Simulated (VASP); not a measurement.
Set up this calculation in VASP 6.6.1, as the native input.

* Task: single point
* Functional: PBE
* Potentials or basis: VASP PAW PBE potentials, release 64 (Hf_pv)
* Cutoff: 520 eV
* k mesh: 16 × 16 × 16
* Occupations: fermi-dirac, width 0.08 eV
* Spin: no spin polarisation
* Dipole correction: no
* Further INCAR settings: ALGO = Fast; EDIFF = 1e-06; NBANDS = 11

The structure of Hf lies in POSCAR:

```
Hf
1.0
   -1.7870523684      1.7870523684      1.7469948518
    1.7870523684     -1.7870523684      1.7469948518
    1.7870523684      1.7870523684     -1.7469948518
Hf
1
Direct
    0.0000000000      0.0000000000      0.0000000000
```

This isn't the form of Hf at room conditions, which is hcp.

The cell isn't the ideal one: z stretched by -1.5 % at fixed volume.

The input as run:

INCAR

```
PREC = Accurate
ENCUT = 520
EDIFF = 1E-6
ISMEAR = -1
SIGMA = 0.08
LREAL = False
LASPH = True
NELM = 100
ALGO = Fast
ISIF = 2
LWAVE = False
LCHARG = False
GGA = PE
NBANDS = 11
```

KPOINTS

```
Automatic mesh
0
Gamma
  16 16 16
```

Potentials or basis: VASP PAW PBE potentials, release 64 (Hf_pv).

Run with:

```sh
$ cat potpaw_PBE.64/Hf_pv/POTCAR > POTCAR
$ mpirun -np 1 vasp_std > vasp.out
```

It gave:

* Pressure: -0.2 GPa
* Band gap on the k mesh: none (metal or under the smearing width)

Run time: 24 s on 1 thread of Intel(R) Xeon(R) 6975P-C (Granite Rapids), with other jobs on the host, peak memory 0.2 GiB.
